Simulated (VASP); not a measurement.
Here is a VASP 6.6.1 calculation.

Contents of INCAR:

```
PREC = Normal ; ENCUT = 520
EDIFF = 1E-5 ; ISMEAR = 0
SIGMA = 0.05 ; LREAL = Auto
LASPH = T ; NELM = 80
ALGO = Fast ; ISIF = 2
LWAVE = F ; LCHARG = F
GGA = PE
```

The input KPOINTS:

```
regular mesh
0
Gamma
  4 4 4
```

Contents of POSCAR:

```
NbSiN3
1.0
    5.7446080000      0.0000000000      0.0000000000
    0.0000000000      5.1577800000      0.0000000000
   -2.7349780000      0.0000000000      5.1875140000
Nb Si N
2 2 6
Direct
    0.5163240000      0.7839360000      0.1856180000
    0.4836760000      0.2839360000      0.8143820000
    0.1604840000      0.7836070000      0.5211440000
    0.8395160000      0.2836070000      0.4788560000
    0.2857660000      0.7385740000      0.3122660000
    0.3848690000      0.6502430000      0.8219790000
    0.8625470000      0.6135930000      0.4156360000
    0.7142340000      0.2385740000      0.6877340000
    0.1374530000      0.1135930000      0.5843640000
    0.6151310000      0.1502430000      0.1780210000
```

Potentials or basis: VASP PAW PBE potentials, release 64 (Nb_sv, Si, N).

Launch:

```sh
$ cat potpaw_PBE.64/Nb_sv/POTCAR potpaw_PBE.64/Si/POTCAR potpaw_PBE.64/N/POTCAR > POTCAR
$ mpirun -np 1 vasp_std > vasp.out
```

(1) Estimate the pressure.

(2) Estimate the largest force.

(3) Predict the band gap on the k mesh.

Answers

(1) -0.2 GPa.

(2) 0.014 eV/Å.

(3) 1.75 eV, direct.

Run time: the PBE single point behind this (10 atoms in its input) took 5.6 min (wall time) on one MPI rank of AMD EPYC 7R43 (Zen 3). The host was shared, so the time is rough.
